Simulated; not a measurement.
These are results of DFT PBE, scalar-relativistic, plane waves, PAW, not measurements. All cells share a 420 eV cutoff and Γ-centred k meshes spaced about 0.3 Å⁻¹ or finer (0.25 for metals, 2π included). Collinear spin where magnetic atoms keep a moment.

All energies are static (0 K, no zero-point motion).

Two forms of Zr2NbTe4 were relaxed alike.

A. (ferromagnetic moments up to 0.5 μB)

```yaml
crystal:
  lattice:
    - [7.55650, -1.90491, 0.00000]
    - [7.55650, 1.90491, 0.00000]
    - [-3.31970, 0.00000, 6.42576]
  atoms:
    - { symbol: Zr, position: [0.74877, 0.74877, 0.70144] }
    - { symbol: Zr, position: [0.25123, 0.25123, 0.29856] }
    - { symbol: Nb, position: [0.00000, 0.00000, 0.00000] }
    - { symbol: Te, position: [0.10102, 0.10102, 0.43662] }
    - { symbol: Te, position: [0.89898, 0.89898, 0.56338] }
    - { symbol: Te, position: [0.36847, 0.36847, 0.04356] }
    - { symbol: Te, position: [0.63153, 0.63153, 0.95644] }
```

B. (no moments)

```yaml
crystal:
  lattice:
    - [3.78337, 0.00000, 0.00000]
    - [-1.89169, 3.27650, 0.00000]
    - [0.00000, 0.00000, 14.77885]
  atoms:
    - { symbol: Zr, position: [0.00000, 0.00000, 0.74180] }
    - { symbol: Zr, position: [0.00000, 0.00000, 0.25820] }
    - { symbol: Nb, position: [0.00000, 0.00000, 0.00000] }
    - { symbol: Te, position: [0.33333, 0.66667, 0.61499] }
    - { symbol: Te, position: [0.66667, 0.33333, 0.38501] }
    - { symbol: Te, position: [0.66667, 0.33333, 0.87650] }
    - { symbol: Te, position: [0.33333, 0.66667, 0.12350] }
```

Problem. Which form is favoured at zero pressure, and by what margin per atom?

Solution. A is lower, by 53 meV/atom. A has space group C2/m (No. 12), 26.4 Å³/atom and no gap on its mesh; B has space group P-3m1 (No. 164), 26.2 Å³/atom and no gap. Counting Te atoms around Nb and Zr (those within 1.25 times the shortest such distance or 1.15 times the sum of covalent radii, 1.27 where that leaves under three), A and B both have Zr 6, Nb 6. Their magnetic states differ too, which can make part of the margin. Both come from trial cells of a structure search, whose lowest cell (P2_1/m, 29.0 Å³/atom) lies 79 meV/atom below the lower of the two.

No dispersion correction is applied, so the spacing and binding between layers, chains or molecules are poorly described (P-3m1), and this can change margins and order among such cells. These runs have no spin–orbit coupling, which can matter for Te. The magnetic state reached may not be the lowest. Trial moments fell under 0.15 μB along the way in P-3m1; another start might hold them. Cells relaxed within their symmetry can be saddle points. Some types were kept out of the candidates beforehand, so the set may lack a known form.

Wall time of the runs, where recorded: PBE single point (7 atoms), 28 s; PBE cell relaxation (3 runs, 7 to 14 atoms), 88 s to 17 min each. They ran on one thread of AMD EPYC 7R43 (Zen 3). Launch command: `dft run input.yaml --threads 1 --pin off --max-ram 2560MiB --backend cpu --events-out ev --progress --plain --runs-dir out`. This isn't a like-for-like benchmark. The hosts were shared with other jobs. The program was a development build.
